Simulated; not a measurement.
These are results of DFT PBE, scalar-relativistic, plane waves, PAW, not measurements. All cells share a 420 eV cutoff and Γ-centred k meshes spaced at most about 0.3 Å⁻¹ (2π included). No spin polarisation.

Each guess is relaxed in cell and atoms at zero pressure, on a coarse mesh first where it starts far from rest and then on a converged one. The steps can't lower the symmetry of the start, but it can rise. Energies are static (0 K, no zero-point motion).

Two unrelaxed guesses for Mg2ZnSe2S:

A.

```yaml
crystal:
  lattice:
    - [4.32069, 0.00000, 0.00000]
    - [-2.16035, 3.74183, 0.00000]
    - [0.00000, 0.00000, 7.13177]
  atoms:
    - { symbol: Mg, position: [0.33333, 0.66667, 0.33164] }
    - { symbol: Mg, position: [0.66667, 0.33333, 0.66836] }
    - { symbol: Zn, position: [0.00000, 0.00000, 0.00000] }
    - { symbol: Se, position: [0.33333, 0.66667, 0.73805] }
    - { symbol: Se, position: [0.66667, 0.33333, 0.26195] }
    - { symbol: S, position: [0.00000, 0.00000, 0.50000] }
```

B.

```yaml
crystal:
  lattice:
    - [2.02668, 1.17010, 9.57414]
    - [-2.02668, 1.17010, 9.57414]
    - [0.00000, -2.34020, 9.57414]
  atoms:
    - { symbol: Mg, position: [0.74670, 0.74670, 0.74670] }
    - { symbol: Mg, position: [0.25330, 0.25330, 0.25330] }
    - { symbol: Zn, position: [0.50000, 0.50000, 0.50000] }
    - { symbol: Se, position: [0.43600, 0.43600, 0.43600] }
    - { symbol: Se, position: [0.56400, 0.56400, 0.56400] }
    - { symbol: S, position: [0.00000, 0.00000, 0.00000] }
```

Question: Do they relax into the same structure? If not, which is lower?

Answer: No. A ends lower, by 89 meV/atom. A: P-3m1 at 19.2 Å³/atom → P-3m1 at 19.4 Å³/atom; B: R-3m at 22.7 Å³/atom → R-3m at 23.5 Å³/atom. Counting S or Se atoms around Mg and Zn (for each partner element, those within 1.25 times its shortest distance or 1.15 times the sum of covalent radii, where it is the nearest in units of that sum or under 1.3), the end of A has Mg 6, Zn 6 and the end of B has Mg 6, Zn 2. End of A. Conventional cell: a = 3.798 Å, c = 9.311 Å. Mg is surrounded by 3 S at 2.65 Å and 3 Se at 2.74 Å; Zn is surrounded by 6 Se at 2.67 Å; Se has 3 Zn at 2.67 Å and 3 Mg at 2.74 Å; S has 6 Mg at 2.65 Å. End of B. Conventional cell: a = 3.987 Å, c = 30.672 Å. Mg has 3 Se at 2.68 Å and 3 S at 2.74 Å; Zn is surrounded by 2 Se at 2.26 Å; around Se lie 1 Zn at 2.26 Å and 3 Mg at 2.68 Å; S has 6 Mg at 2.74 Å.

Ends held by symmetry can be saddle points.
